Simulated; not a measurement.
Method: DFT PBE, scalar-relativistic, plane waves, PAW. The screen uses 420 eV, coarse Γ-centred meshes (up to 0.6 Å⁻¹ on the start cell), Gaussian smearing of 0.2 eV, tolerances of 0.08 eV/Å and 0.8 GPa and 16 steps at most, with the symmetry of each start kept. Magnetic atoms start with parallel moments. Energies are free energies per atom, good to about 0.1 eV/atom between metallic cells, end volumes are rough, and groups of ends are read at 0.1 Å.

Two unrelaxed guesses for CoSi:

A.

```
Co Si
1.0
     2.88597    0.00000    0.00000
     0.00000    2.88597    0.00000
     0.00000    0.00000    3.06438
Co Si
1 1
Direct
  0.50000 0.50000 0.50000
  0.00000 0.00000 0.00000
```

B.

```
Co Si
1.0
     2.82000    0.00000    0.00000
     0.00000    2.82000    0.00000
     0.00000    0.00000    2.82000
Co Si
1 1
Direct
  0.00000 0.00000 0.00000
  0.50000 0.50000 0.50000
```

**Question.** Compare their energies before and after the relaxation.

**Answer.** As given, B is lower by 0.16 eV/atom. Relaxed, both reach the same group and a like arrangement, but the cells still differ (a = 2.756 Å, c = 2.847 Å against a = 2.781 Å), so at the screen's loose tolerances they are two strained forms of one type, 0.00 eV/atom apart, too close to order. A goes from P4/mmm at 12.8 Å³/atom to Pm-3m at 10.8 Å³/atom and gains 0.17 eV/atom. B goes from Pm-3m at 11.2 Å³/atom to Pm-3m at 10.8 Å³/atom and gains 0.01 eV/atom. The closest pair in A goes from Co–Si at 2.55 Å to Co–Si at 2.41 Å. The closest pair in B goes from Co–Si at 2.44 Å to Co–Si at 2.41 Å. At the end, in A: Co is surrounded by 8 Si at 2.41 Å and 6 Co at 2.76–2.85 Å; Si has 8 Co at 2.41 Å and 6 Si at 2.76–2.85 Å. The lowest end among all the guesses of this search lies 0.20 eV/atom under the better of the two.

Other magnetic orders may lie lower.

Of two of the runs behind this (PBE cell relaxation; inputs of 2 atoms), the shorter took 15 s of wall time and the longer 32 s, on one thread of Intel Xeon at 2.5 GHz (Skylake/Cascade Lake). Launch command: `dft run input.yaml --threads 1 --pin off --max-ram 2560MiB --backend cpu --events-out ev --progress --plain --runs-dir out`. The hosts were shared with other jobs. The program was a development build.
